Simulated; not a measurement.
Relaxed sheet of HfO$_{2}$ (a trial structure of the 1T type), cell area A = 9.106 Å²:

```xyz
3
Lattice="3.2426 0.0000 0.0000 -1.6213 2.8082 0.0000 0.0000 0.0000 32.0000" Properties=species:S:1:pos:R:3 pbc="T T F"
Hf    0.0000    0.0000   16.0000
O     0.0000    1.8721   16.9732
O     1.6213    0.9361   15.0268
```

Method: DFT PBE+D3(BJ), scalar-relativistic, plane waves, PAW. Settings: cutoff 420 eV, Γ-centred mesh 9×9×1 on the computed 3-atom cell, Gaussian smearing of 0.02 eV; no spin polarisation. The sheet is isolated along c (Coulomb cut-off).

Under biaxial strain, atoms relaxed, stress positive in compression; ΔE is the free energy at this smearing, of which the stress is the derivative:

```csv
strain (%),σxx (N/m),σyy (N/m),ΔE (meV/cell),thickness (Å)
-2,4.313,4.313,47.19,2.007
+2,-3.702,-3.702,43.85,1.886
```

Q: Which in-plane elastic constants follow from the stresses?

A: With εxx = εyy = ε the tension along x is (C11 + C12)ε. The central difference gives C11 + C12 = (4.313 − (-3.702))/0.04 = 200.4 N/m and C22 + C12 = 200.4 N/m. The layer modulus for a change of area, (C11 + C22 + 2C12)/4, is 100.2 N/m.

Q: Do the energies agree?

A: The second difference [ΔE(−ε) + ΔE(+ε)]/(A·ε²) = (47.19 + 43.85) meV/(9.106 Å² × 0.0004) × 16.02 N/m per eV/Å² = 400.4 N/m should equal C11 + C22 + 2C12 = 400.8 N/m; they differ by 0.1 %, so the two routes agree. The stress in compression and in tension differ in size because of the third-order constants.

Q: The unstrained thickness between the outer atoms is 1.946 Å. How does it respond?

A: d ln t/dε = (1.886 − 2.007)/(1.946 × 0.04) = -1.55: the sheet thins as it is stretched, as its bonds turn towards the plane.

The sheet resists equal biaxial stretching with a layer modulus of 100.2 N/m, and it stiffens in compression and softens in tension, as expected of an anharmonic bond potential with a steep repulsive wall. The resistance comes from the strongly polar Hf–O bonds, in which formally d⁰ Hf(IV) accepts charge from O 2p into its empty 5d states.

Bond rotation is only part of the response. With rigid Hf–O bonds, the relaxed geometry would require the sheet to thin more than twice as fast as the computed -1.55. The bonds therefore lengthen as well as tilt under tension, and shorten under compression. This suggests that O–Hf–O and Hf–O–Hf angle bending, together with repulsion between the oxygen layers, costs enough energy to push part of the strain into the bonds themselves.

The equal stresses along x and y follow from the threefold symmetry, and because equibiaxial strain fixes only the sum of C11 and C12, neither the Young's modulus, the in-plane Poisson ratio nor stability against shear can be deduced.

Wall times with 3 atoms in the input, where recorded: PBE+D3(BJ) cell relaxation, 13 s on one thread of Intel Xeon 6975P-C (Granite Rapids); PBE+D3(BJ) relaxation (5 runs), 19 to 31 s each on one thread (processor not recorded). Launch command of the longest: `dft run input.yaml --threads 1 --pin off --max-ram 3072MiB --backend cpu --events-out ev --progress --plain --runs-dir out`. Each time covers all that its run computed. Some hosts were shared with other jobs. The program was a development build.
